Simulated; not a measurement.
Relaxed sheet of LaBrCl:

```
CELL_PARAMETERS angstrom
4.03954 0.00000 0.00000
-2.01977 3.49834 0.00000
0.00000 0.00000 32.00000
ATOMIC_POSITIONS crystal
La 0.00000 0.00000 0.50223
Cl 0.33333 0.66667 0.55665
Br 0.33333 0.66667 0.44112
```

Computed with DFT PBE+D3(BJ), scalar-relativistic, plane waves, PAW. Settings: cutoff 420 eV, Γ-centred mesh 9×9×1 on the computed 3-atom cell, Gaussian smearing of 0.02 eV; collinear spin with starting moments 0.4 0.0 0.0 μB. The sheet is isolated along c (Coulomb cut-off).

Atoms relax at each strain; gaps are the least on the k mesh and, where one was run, the band path; stress is positive in compression. Unstrained, the thickness is 3.697 Å; its gap was read on the k mesh alone and doesn't compare with the rows, so it is left out.

Q: How does it respond to biaxial strain?

A: 
| strain (%) | ΔE (meV/cell) | σxx (N/m) | σyy (N/m) | gap | thickness (Å) |
| --- | --- | --- | --- | --- | --- |
| -4 | 65.9 | 2.00 | 2.00 | 0.42 eV | 3.843 |
| -2 | 16.0 | 0.94 | 0.94 | 0.55 eV | 3.770 |
| +2 | 15.5 | -0.85 | -0.85 | 0.72 eV | 3.631 |
| +4 | 60.2 | -1.60 | -1.60 | 0.76 eV | 3.569 |
| +7 | 177.8 | -2.58 | -2.58 | 0.73 eV | 3.485 |

The state reached may not be the lowest one. Spin-orbit coupling is left out, which matters for the bands of heavy elements. Empty f levels come out too low without a Hubbard U and can form the conduction band's edge or flat bands above it. The sheet is a generated trial structure of the 1H type, which may not exist. Gaps are read on the k points sampled, so a band crossing between them can be missed.

The stresses at ±2 % give slopes of 45 (xx) and 45 N/m (yy), which are C11 + C12 and C22 + C12 of the sheet. The energy agrees: (ΔE₊ + ΔE₋)/(ε²·A) with A = 14.13 Å² is 89 N/m, against their sum of 89 N/m.

Wall time of the runs with 3 atoms in the input, where recorded: PBE+D3(BJ) cell relaxation, 30 s; PBE+D3(BJ) relaxation (5 runs), 56 to 84 s each. They ran on 4 threads of Arm Neoverse N1. Launch command: `dft run input.yaml --threads 4 --pin off --max-ram 7168MiB --backend cpu --events-out ev --progress --plain --runs-dir out`. The times give a sense of scale, and aren't a controlled comparison. The hosts were shared, and the program was a development build.
